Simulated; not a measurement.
All numbers below come from an electronic-structure code, DFT PBE, scalar-relativistic, plane waves, PAW. Cutoff 420 eV, Γ-centred meshes of about 0.25 Å⁻¹ or finer for metals and 0.3 Å⁻¹ for insulators (2π included), Gaussian smearing. No spin polarisation.

All energies are static (0 K, no zero-point motion).

Compare these two cells of SiCl5, each relaxed at this level.

A.

```
CELL_PARAMETERS angstrom
7.57204 0.00000 0.00000
-3.78602 6.55758 0.00000
0.00000 0.00000 10.51038
ATOMIC_POSITIONS crystal
Si 0.66667 0.33333 0.23466
Si 0.33333 0.66667 0.76534
Cl 0.00000 0.00000 0.09532
Cl 0.00000 0.00000 0.90468
Cl 0.52034 0.47966 0.30034
Cl 0.52034 0.04069 0.30034
Cl 0.95931 0.47966 0.30034
Cl 0.66667 0.33333 0.04128
Cl 0.04069 0.52034 0.69966
Cl 0.47966 0.52034 0.69966
Cl 0.47966 0.95931 0.69966
Cl 0.33333 0.66667 0.95872
```

B.

```
CELL_PARAMETERS angstrom
6.40076 0.00000 0.00000
0.00000 7.33617 0.00000
-1.36623 0.00000 7.20301
ATOMIC_POSITIONS crystal
Si 0.42080 0.00000 0.35409
Cl 0.09952 0.00000 0.31592
Cl 0.18039 0.00000 0.80975
Cl 0.54768 0.22752 0.48747
Cl 0.54768 0.77248 0.48747
Cl 0.50756 0.00000 0.09356
```

Question: Which is lower in energy, and by how much?

Answer: A is lower, by 253 meV/atom. A has space group P-3m1 (No. 164), 43.5 Å³/atom and a gap of 2.91 eV on its mesh; B has space group Pm (No. 6), 56.4 Å³/atom and no gap. Counting Cl atoms around Si (those within 1.25 times the shortest such distance or 1.15 times the sum of covalent radii, 1.27 where that leaves under three), A and B both have Si 4. A holds Cl–Cl pairs (shortest 2.00 Å); in B the shortest Cl–Cl distance is 2.66 Å. Both come from trial cells of a structure search.

Weakly bound directions are ill-defined at this level, which has no dispersion term (P-3m1, Pm), and this can change margins and order among such cells. Kohn–Sham gaps at this level usually fall short of measured ones. In Pm an odd number of electrons in the primitive cell allows no gap without spin; a larger cell or a magnetic state could open one. A magnetic state wasn't ruled out in cells without spin, among them Pm. With atoms moved at random, A came back. B had no clear such test and can be a saddle point.

Wall time of the runs, where recorded: PBE cell relaxation (2 runs, 6 to 12 atoms), 72 s to 1.8 min each on one thread; PBE phonon run, 15 min on 3 threads. They ran on AMD EPYC (Zen 3). Launch command of the longest: `dft run input.yaml --threads 3 --pin off --max-ram 7680MiB --backend cpu --events-out ev --progress --plain --runs-dir out`. This isn't a like-for-like benchmark. The hosts were shared, and the program was a development build.
